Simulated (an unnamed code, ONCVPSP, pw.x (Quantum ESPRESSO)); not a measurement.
What a changed setting does to a pw.x run (bcc Cu)

Potential: optimised norm-conserving Vanderbilt (ONCV), ONCVPSP 4.0.1.1 (patched build), PBE; core [Ne], reference 3s2 3p6 3d9; waves: 3s: rc 0.95 bohr, ncon 3, nbas 7, qcut 11.4 1/bohr, 2 projectors, debl 3.2 Ha; 3p: rc 0.85 bohr, ncon 4, nbas 8, qcut 12.7 1/bohr, 1 projector; 3d: rc 1.50 bohr, ncon 4, nbas 8, qcut 11.2 1/bohr, 2 projectors, debl 3.4 Ha; local part: polynomial inside 0.70 bohr (lpopt 5, dvloc0 1 Ha); core correction: Teter function, fcfact 5, rcfact 1.6. In the s channel the program set the typed energies aside and used -5.155, 0.250 Ha.

The reference run (k-mesh 16³, cutoffs 170/680 Ry, Fermi–Dirac 0.01 Ry, mixing_beta 0.4, conv_thr 1e-9, no spin) gives -1.07 GPa at 12.019 Å³/atom, where all-electron LAPW gives -0.10 GPa. This run, with its own iteration cap, changes input_dft to sla+noc, a wrong or extreme entry chosen on purpose.

```
&control
  calculation='scf', prefix='x', pseudo_dir='./', outdir='./tmp', tstress=.true., disk_io='none'
/
&system
  ibrav=0, nat=1, ntyp=1, ecutwfc=170, ecutrho=680, nbnd=18,
  occupations='smearing', smearing='fd', degauss=0.01, input_dft='sla+noc'
/
&electrons
  conv_thr=1e-09, mixing_beta=0.4, electron_maxstep=70
/
ATOMIC_SPECIES
Cu 1.0 Cu.UPF
CELL_PARAMETERS angstrom
  -1.44301036 1.44301036 1.44301036
  1.44301036 -1.44301036 1.44301036
  1.44301036 1.44301036 -1.44301036
ATOMIC_POSITIONS crystal
Cu 0.0000 0.0000 0.0000
K_POINTS automatic
16 16 16 0 0 0
```

```bash
pw.x < Cu.scf.in > Cu.scf.out
```

**Question.** How does the run end?

**Answer.** It converges in 16 iterations; the free energy moves by +58.27 eV/atom and the pressure by -7.37 GPa. The functional is no longer that of the file, so the result is not meaningful.

```
Exchange-correlation= SLA+NOC
     Message from routine setup:
     using ibrav=0 with symmetry is DISCOURAGED, use correct ibrav instead
     lattice parameter (alat)  =       4.7231  a.u.
     unit-cell volume          =      81.1082 (a.u.)^3
     number of electrons       =        19.00
     number of Kohn-Sham states=           18
     kinetic-energy cutoff     =     170.0000  Ry
     charge density cutoff     =     680.0000  Ry
     scf convergence threshold =      1.0E-09
     Exchange-correlation= SLA+NOC
     number of k points=   145  Fermi-Dirac smearing, width (Ry)=  0.0100
     iteration #  1     ecut=   170.00 Ry     beta= 0.40
     total energy              =    -379.61135244 Ry
     estimated scf accuracy    <      34.40566462 Ry
     iteration #  2     ecut=   170.00 Ry     beta= 0.40
     total energy              =    -390.49123114 Ry
     estimated scf accuracy    <       5.32141373 Ry
     iteration #  3     ecut=   170.00 Ry     beta= 0.40
     total energy              =    -390.90865980 Ry
     estimated scf accuracy    <       0.39785617 Ry
     [... 10 iterations left out ...]
     iteration # 14     ecut=   170.00 Ry     beta= 0.40
     total energy              =    -390.94177952 Ry
     estimated scf accuracy    <       0.00000126 Ry
     iteration # 15     ecut=   170.00 Ry     beta= 0.40
     total energy              =    -390.94177947 Ry
     estimated scf accuracy    <       0.00000023 Ry
     iteration # 16     ecut=   170.00 Ry     beta= 0.40
     the Fermi energy is    17.6437 ev
!    total energy              =    -390.94177951 Ry
     estimated scf accuracy    <          5.1E-10 Ry
     smearing contrib. (-TS)   =      -0.00168455 Ry
     The total energy is F=E-TS. E is the sum of the following terms:
     one-electron contribution =    -223.60787357 Ry
     hartree contribution      =     122.73152823 Ry
     xc contribution           =     -49.17373072 Ry
     ewald contribution        =    -240.89001890 Ry
     convergence has been achieved in  16 iterations
          total   stress  (Ry/bohr**3)                   (kbar)     P=      -84.44
     Message from routine punch:
     Nothing written, as per user request (disk_io='none')
```

The run took about 79 s on one core of a shared host (Intel(R) Xeon(R) 6975P-C, 192 threads, 378 GiB, load 77).

Quantum ESPRESSO was version 7.5.
